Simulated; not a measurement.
# MnSe: the volume at rest

MnSe in an antiferromagnetic state, starting from this typed cell of 20.35 Å³ an atom.

```
Mn Se
1.0
     5.46000    2.73000    2.73000
     2.73000    5.46000    2.73000
     2.73000    2.73000    5.46000
Mn Se
2 2
Direct
  0.00000 0.00000 0.00000
  0.50000 0.50000 0.50000
  0.25000 0.25000 0.25000
  0.75000 0.75000 0.75000
```

Computed with an electronic-structure code (plane-wave DFT, scalar-relativistic): k mesh 4×4×4; fixed occupations; collinear spin from start moments 5.0, -5.0, 0.0, 0.0 μB (atoms as listed). Cell and atoms are relaxed to zero stress with the symmetry kept and no dispersion correction.

Caveats: coarse k mesh.

**Question.** What volume results under PBE, and how much do the potentials matter?

**Answer.** 
| functional | potentials | cutoff (eV) | volume (Å³/atom) | change (%) |
| --- | --- | --- | --- | --- |
| PBE | unnamed code generated PAW | 420 | 19.74 | -3.0 |
| PBE | unnamed code hand-made PAW | 720 | 19.74 | -3.0 |
| PBE | JTH PAW | 1290 | 19.78 | -2.8 |
| PBE | norm-conserving | 1306 | 19.72 | -3.1 |
